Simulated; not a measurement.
Theory: DFT PBE, scalar-relativistic, plane waves, PAW. Settings: cutoff 420 eV, Γ-centred meshes spaced at most about 0.3 Å⁻¹, and about 0.25 Å⁻¹ or finer for metals (2π included), Gaussian smearing. No spin polarisation.

Temperature and zero-point effects are left out.

Two forms of Nb₃GaSe₂ were relaxed alike.

A. Space group P4/mmm (No. 123), tetragonal, a = 5.143 Å, c = 5.373 Å. Around Nb on a site of symmetry mmm lie 2 Nb at 2.57 Å and 2 Se at 2.57 Å; Nb on a site of symmetry 4/mmm is surrounded by 4 Nb at 2.57 Å and 2 Ga at 2.69 Å; Ga has 2 Nb at 2.69 Å; Se on its first site is surrounded by 4 Nb at 2.57 Å and 2 Se at 2.69 Å; Se on its second site is surrounded by 2 Se at 2.69 Å.

B. Space group R-3m (No. 166), trigonal, a = 8.462 Å, c = 7.552 Å. Around Nb lie 2 Se at 2.45 Å, 4 Nb at 3.51 Å and 2 Ga at 3.51 Å; Ga has 2 Se at 2.36 Å and 6 Nb at 3.51 Å; Se has 1 Ga at 2.36 Å, 3 Nb at 2.45 Å and 1 Se at 2.83 Å.

**Question.** Which is lower in energy, and by how much?

**Answer.** A is lower, by 0.50 eV/atom. A has space group P4/mmm (No. 123), 23.7 Å³/atom and no gap on its mesh; B has space group R-3m (No. 166), 26.0 Å³/atom and no gap. Counting Se atoms around Ga and Nb (those within 1.25 times the shortest such distance or 1.15 times the sum of covalent radii, 1.27 where that leaves under three; a plus sign parts nearer from farther groups; the shortest distance is added where it exceeds 1.18 times the sum of covalent radii; a slash parts the counts of unlike sites), A has Nb 2/4+8 from 3.6 Å, Ga 4+8 from 3.6 Å and B has Nb 2, Ga 2. The denser one is the lower, and pressure would at first widen the difference. Even the lower one lies +0.77 eV/atom against the reference forms of the elements (uncorrected), so neither is stable at this level. Both come from invented guesses. The lowest form computed isn't among them: it has space group P4/mmm (No. 123), 19.5 Å³/atom and lies 1.17 eV/atom below the best shown.

Cells relaxed within their symmetry can be saddle points. Some candidate types were left out of the draw beforehand, so a known form may be missing.
